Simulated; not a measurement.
An input:

```yaml
crystal:
  lattice:
    - [-1.3529982215, 1.3529982215, 1.3529982215]
    - [1.3529982215, -1.3529982215, 1.3529982215]
    - [1.3529982215, 1.3529982215, -1.3529982215]
  atoms:
    - { symbol: Co, position: [0.0, 0.0, 0.0] }
hamiltonian:
  xc: revpbe
  pseudopotentials:
    kind: paw
    paw:
      Co: "pseudopotentials/Co.paw"
basis:
  ecutwfc: 420
  fft_grid_basis: typed
kpoints:
  mp_grid: { grid: [18, 18, 18], shift: [0, 0, 0] }
magnetization:
  spin_polarized: false
scf:
  occupations: { method: fermi_dirac, width: 0.1 }
  lower_state_search: "off"
output:
  stress: true
```

Output

```
Engine: dft, aarch64-unknown-linux-gnu
Pseudopotentials: kind: paw
Pseudopotential: Co, paw, valence charge 17, recommended cutoff 420 eV (normal) 
Functional definition: revPBE
  parameter kappa = 1.245
  parameter beta = 0.06672455060314922
  exchange = pbe_x(kappa = kappa, mu = beta*pi^2/3)
  correlation = pbe_c(beta = beta)
Crystal: 1 atoms, lattice volume = 9.907 Å³
Basis set: ecut = 420 eV, 201 PW (Γ)
Bands: 13, of which v1, the nominal top of the filled ones, is band 9 counted from 1 (8 counted from 0)
Symmetry: 48 space group operations
Space group: Im-3m (ITA 229), of the structure as read, at distance tolerance 2.1e-5 Å
k-points: 195 of 5832
Non-local potential: Co, projectors of the file, l = 0: 3, l = 1: 2, l = 2: 3, l = 3: 1
PAW form: soft (Blöchl's): semilocal exchange-correlation on the pseudo side does not see the compensation charge
PAW frozen core: Co, regenerated for the run's functional, and the local potential with it (the file was generated under x = pbe(κ = 0.804, μ = 0.2195149727645171), c = pbe(β = 0.06672455060314922))
PAW one-centre angular grid: Co, 590 points (default); XC on 64 Gauss nodes
Initial density: superposition of atomic densities (neutral atoms: chi_scale 0, normalization atom), corrected by the library's trained network
Initial wavefunctions: pseudopotential atomic-orbital guess
Functional: x = revpbe(κ = 1.245, μ = 0.2195149727645171), c = pbe(β = 0.06672455060314922)
SCF iter   1: F=—  HF=-5129.171404 eV  |F-HF|=—  |Δ(HF+E_count)|=         —  Δρ=6.70e-3  dr2=1.55e-3  ethr=1.77e-3  ⟨swp⟩=5.1  Hψ=12724  notcnv=0
SCF iter   2: F=—  HF=-5129.170911 eV  |F-HF|=—  |Δ(HF+E_count)|=   4.93e-4  Δρ=2.04e-3  dr2=6.28e-5  ethr=9.13e-6  ⟨swp⟩=2.1  Hψ=5447  notcnv=0
SCF iter   3: F=—  HF=-5129.170792 eV  |F-HF|=—  |Δ(HF+E_count)|=   1.19e-4  Δρ=5.69e-4  dr2=5.20e-6  ethr=3.70e-7  ⟨swp⟩=2.4  Hψ=3468  notcnv=0
iter 4 did not close the SCF: its close was put off for the readings that it lacked (scf_convergence_deferred on its scf_iter line)
SCF iter   4: F=-5129.170782 eV  HF=-5129.170782 eV  |F-HF|=2.62e-8  |Δ(HF+E_count)|=   9.39e-6  Δρ=3.42e-5  dr2=2.22e-8  ethr=3.06e-8  ⟨swp⟩=2.4  Hψ=3908  notcnv=0
iter 5 did not close the SCF: its close was put off for the readings that it lacked (scf_convergence_deferred on its scf_iter line)
SCF iter   5: F=-5129.170782 eV  HF=-5129.170782 eV  |F-HF|=9.82e-11  |Δ(HF+E_count)|=   2.59e-8  Δρ=2.17e-6  dr2=9.12e-11  ethr=1.31e-10  ⟨swp⟩=2.2  Hψ=3857  notcnv=0
SCF iter   6: F=-5129.170782 eV  HF=-5129.170782 eV  |F-HF|=9.09e-13  |Δ(HF+E_count)|=  1.78e-10  Δρ=1.02e-7  dr2=2.69e-13  ethr=1.00e-12  ⟨swp⟩=1.4  Hψ=7504  notcnv=0
SCF 1 converged in 6 iterations: F = -5129.170782 eV  dr2 = 2.69e-13
SCF converged after 6 iterations
Free energy (F): -5129.170782 eV
Harris-Foulkes:  -5129.170782 eV  (|F-HF|=9.09e-13)
Internal energy: -5129.065614 eV  (E = F + TS)
E sigma→0 (E₀):  -5129.118198 eV
Entropy (-TS):   -0.105168 eV (-105.168 meV/atom)
Fermi energy:    20.812451 eV
--- Per-component energies (eV) ---
  E_band       = -207.917170
  E_kinetic    = 456.917145
  E_local      = -2701.907852  (includes V_loc(G=0)·N_el)
  E_nonlocal   = 453.813521
  E_hartree    = 1139.480875
  E_xc         = -160.095587
  E_vxc        = -206.477275  (∫ρ·V_xc dr)
  E_paw        = -1518.888880  (= ΣΔE_a)
  E_vpaw       = -489.224594  (= ΣTr[D̂ρ^β])
  E_aug_tail   = 0.000106  (compensation charges beyond the density's cutoff)
  E_ewald      = -2798.351989
  E_core_change = -0.032954  (= ΣΔE_core)
  E_smearing   = -0.105168  (= −TS)
  E_closure    = 0.000000  (closes the sum)
  Σ components = -5129.170782   (vs F -5129.170782, Δ=0.00e0)
--- Stress (GPa, compression-positive) ---
       22.604507      -0.000000       0.000000
        0.000000      22.604507      -0.000000
       -0.000000       0.000000      22.604507
  P = ⅓ Tr σ = 22.6045 GPa (226.045 kbar)
```

Time and hardware: the revPBE equation of state behind this needed 0.8 s of wall time on 2 threads of Arm Neoverse V2. The host was shared, so the time is rough. The program was a development build.
